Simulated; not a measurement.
Calculated with an electronic-structure code: SO₃, relaxation

Launch command:

```bash
dft run input.yaml --threads 1 --pin off --max-ram 2560MiB --backend cpu --events-out ev --progress --plain --runs-dir out
```

The input file (plane waves):

```yaml
crystal:
  lattice:
    - [5.719062, 0.0, 0.0]
    - [0.0, 5.719062, 0.0]
    - [0.0, 0.0, 3.853524]
  atoms:
    - { symbol: O, position: [0.25, 0.25, 0.478] }
    - { symbol: O, position: [0.75, 0.75, 0.522] }
    - { symbol: S, position: [0.25, 0.25, 0.9271] }
    - { symbol: S, position: [0.75, 0.75, 0.0729] }
    - { symbol: O, position: [0.0, 0.0, 0.0] }
    - { symbol: O, position: [0.5, 0.0, 0.0] }
    - { symbol: O, position: [0.5, 0.5, 0.0] }
    - { symbol: O, position: [0.0, 0.5, 0.0] }
  symmetry: { tolerance: 0.0003 }
kpoints:
  mp_grid: { grid: [3, 3, 5], shift: [0, 0, 0] }
magnetization:
  spin_polarized: false
scf:
  occupations: { method: fermi_dirac, width: 0.3 }
  n_extra_bands: 0
  max_iter: 80
hamiltonian:
  pseudopotentials: { kind: paw }
  xc: r2scan
basis:
  ecutwfc: 500
output:
  forces: true
  stress: true
  eigenvalues: true
relax:
  max_steps: 40
  cell: {}
```

Origin of the cell: a known structure type with other elements, at an estimated volume, so it need not be a known compound.

Output:

```
Error: inconsistent input (scf.n_extra_bands, scf.occupations.method): n_bands = 24 leaves no empty band above the 24 bands per channel that the deck's 48 electrons occupy, and the occupations search for the Fermi level (a smearing at a finite width, or tetrahedra): a level found among occupied bands alone can fill a metal as an insulator; raise scf.n_extra_bands until at least […]
```

Q: What went wrong?

A: It holds too few bands: `scf.n_extra_bands` typed as 0; `scf.occupations` typed as { method: fermi_dirac, width: 0.3 }. The input was rejected before any iteration.

Time and hardware: the run behind this (8 atoms in its input) lasted 0.13 s of wall time on one thread of Arm Neoverse V1, with a peak memory of 0.076 GiB. The host was shared, and the program was a development build.
